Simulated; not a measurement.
Level of theory: DFT PBE, scalar-relativistic, plane waves, PAW. All cells share a 420 eV cutoff and Γ-centred k meshes spaced at most about 0.3 Å⁻¹ (about 0.25 or finer for metals, 2π included). No spin polarisation.

These are static total energies at zero pressure.

Problem. Which of these relaxed structures of Mg₂BeSeO₂ is the lowest in energy?
A.

```
CELL_PARAMETERS angstrom
3.06557 0.00000 0.00000
0.00000 3.06557 0.00000
0.00000 0.00000 10.03276
ATOMIC_POSITIONS crystal
Mg 0.50000 0.00000 0.60169
Mg 0.00000 0.50000 0.39831
Be 0.50000 0.50000 0.00000
Se 0.00000 0.00000 0.00000
O 0.50000 0.00000 0.39237
O 0.00000 0.50000 0.60764
```

B.

```
CELL_PARAMETERS angstrom
2.86894 0.00000 0.00000
0.00000 5.88336 0.00000
0.00000 0.00000 6.14198
ATOMIC_POSITIONS crystal
Mg 0.00000 0.26856 0.00000
Mg 0.00000 0.73144 0.00000
Be 0.50000 0.00000 0.50000
Se 0.50000 0.50000 0.50000
O 0.50000 0.50000 0.00000
O 0.00000 0.00000 0.50000
```

C.

```
CELL_PARAMETERS angstrom
2.69470 -6.18818 0.00000
2.69470 6.18818 0.00000
0.00000 0.00000 2.81394
ATOMIC_POSITIONS crystal
Mg 0.77326 0.22674 0.00000
Mg 0.22674 0.77326 0.00000
Be 0.50000 0.50000 0.50000
Se 0.00000 0.00000 0.00000
O 0.50000 0.00000 0.50000
O 0.00000 0.50000 0.50000
```

D.

```
CELL_PARAMETERS angstrom
3.50656 0.00000 0.00000
0.00000 3.50656 0.00000
0.00000 0.00000 5.87961
ATOMIC_POSITIONS crystal
Mg 0.00000 0.00000 0.77486
Mg 0.00000 0.00000 0.22514
Be 0.50000 0.50000 0.00000
Se 0.50000 0.50000 0.50000
O 0.00000 0.50000 0.00000
O 0.50000 0.00000 0.00000
```

Solution. D. The next of these, A, lies 251 meV/atom higher. Forms: D P4/mmm; A P-4m2; B Pmmm; C Cmmm. Counting O or Se atoms around Be and Mg (for each partner element, those within 1.25 times its shortest distance or 1.15 times the sum of covalent radii, where it is the nearest in units of that sum or under 1.3; a plus sign parts groups by distance over the sum of covalent radii; the shortest distance is added where it exceeds 1.18 times the sum of covalent radii): D has Mg 8, Be 4; A has Mg 5, Be 4; B has Mg 2, Be 2; C has Mg 4+1, Be 4 from 3.0 Å. All come from invented guesses.

No dispersion correction is applied, so the spacing and binding between layers, chains or molecules are poorly described (P-4m2, Pmmm), and this can change margins and order among such cells. Cells relaxed within their symmetry can be saddle points. Some types were kept out of the candidates beforehand, so the set may lack a known form.
